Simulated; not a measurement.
Level of theory: DFT PBE, scalar-relativistic, plane waves, PAW. All cells share a 420 eV cutoff and Γ-centred k meshes spaced at most about 0.3 Å⁻¹ (about 0.25 or finer for metals, 2π included). No spin polarisation.

These are static total energies at zero pressure.

Problem. Order these relaxed structures of BiO4 by energy, lowest first, with the energy over the lowest of them.
A.

```xyz
10
Lattice="5.0040 0.0000 0.0000 0.0000 5.0040 0.0000 0.0000 0.0000 6.2853" Properties=species:S:1:pos:R:3 pbc="T T T"
Bi    2.5020    2.5020    0.0000
Bi    0.0000    0.0000    0.0000
O     2.9933    4.5128    1.3276
O     4.5128    2.0108    1.3276
O     0.4913    2.0108    4.9577
O     4.5128    2.9933    4.9577
O     2.9933    0.4913    4.9577
O     2.0108    4.5128    4.9577
O     2.0108    0.4913    1.3276
O     0.4913    2.9933    1.3276
```

B.

```xyz
5
Lattice="4.5149 0.0000 0.0000 -2.2575 3.9100 0.0000 0.0000 0.0000 4.1584" Properties=species:S:1:pos:R:3 pbc="T T T"
Bi    0.0000    0.0000    2.0792
O     2.2575    0.0000    2.0792
O    -1.1287    1.9550    2.0792
O     1.1287    1.9550    2.0792
O     0.0000    0.0000    0.0000
```

Solution. A (0 meV/atom), B (743 meV/atom). Forms: A P4/nbm; B P6/mmm. Counting O atoms around Bi (those within 1.25 times the shortest such distance or 1.15 times the sum of covalent radii, 1.27 where that leaves under three): A has Bi 8; B has Bi 8. A holds O–O pairs (shortest 1.39 Å, as in superoxide); in B the shortest O–O distance is 2.26 Å. Both come from invented guesses. The lowest form computed isn't among them: it has space group I4/mmm (No. 139), 14.1 Å³/atom and lies 10 meV/atom below the best shown.

No dispersion correction is applied, so the spacing and binding between layers, chains or molecules are poorly described (P4/nbm), and this can change margins and order among such cells. These runs have no spin–orbit coupling, which can matter for Bi. In P6/mmm an odd number of electrons in the primitive cell allows no gap without spin; a larger cell or a magnetic state could open one. A magnetic state wasn't ruled out in cells without spin, among them P6/mmm. Cells relaxed within their symmetry can be saddle points. Some candidate types were left out of the draw beforehand, so a known form may be missing.
